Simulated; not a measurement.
The elements of this relaxed trial crystal are hidden behind letters.

```
lattice vectors (Å)
   3.9196    0.0000    0.0000
  -1.9598    3.3945    0.0000
   0.0000    0.0000   12.9628
fractional positions
X 0.6667 0.3333 0.7403
X 0.3333 0.6667 0.5001
X 0.6667 0.3333 0.2595
Z 0.3333 0.6667 0.0039
Q 0.3333 0.6667 0.6823
Q 0.6667 0.3333 0.4416
Q 0.6667 0.3333 0.9216
Q 0.3333 0.6667 0.2007
```

Method: DFT PBE, scalar-relativistic, plane waves, PAW. The final run on the 8-atom cell used 420 eV, a Γ-centred 12×12×2 mesh, 0.02 eV smearing and no spin polarisation.

* Space group: P3m1 (No. 156)
* Conventional cell: a = 3.920 Å, c = 12.963 Å
* Volume per atom: 21.56 Å³
* Density: 4.21 g/cm³
* Energy over the elements: −0.757 eV/atom
* Gap on the 12×12×2 mesh of the 8-atom cell: 1.52 eV

Energies are uncorrected and count from the elements' standard states at the same level.

Problem. X is a d-block element of period 4, Z is a d-block element of period 5 and Q is a p-block element of period 3. Which elements are they?

Solution. X = Zn, Z = Cd, Q = S, so the formula is Zn3CdS4. Density times volume gives a mean mass of 4.21 × 21.56/1.6605 = 54.7 u per atom, and this set has 54.6 u. Zn on its first site is surrounded by 4 S at 2.35–2.38 Å; Cd has 4 S at 2.50–2.55 Å; S on its first site has 4 Zn at 2.36–2.38 Å; 5 more sites not described. Other sets within the hints have nearly the same mass, so mass alone doesn't settle it; this one was computed.

Kohn–Sham gaps at this level usually fall short of measured ones. Symmetry constrained the relaxation, so the result can be a saddle point. Another cell of the same search, in Pmn2_1, lies 16 meV/atom lower, so this cell isn't the stable form at this level.

Cost: 3 of the runs behind this (PBE cell relaxation; inputs of 8 to 16 atoms) needed 17 s to 6.3 min of wall time each, on one thread of Intel Xeon Platinum 8259CL (Skylake/Cascade Lake). Launch command: `dft run input.yaml --threads 1 --pin off --max-ram 2560MiB --backend cpu --events-out ev --progress --plain --runs-dir out`. The hosts were shared, so the times are rough. The program was a development build.
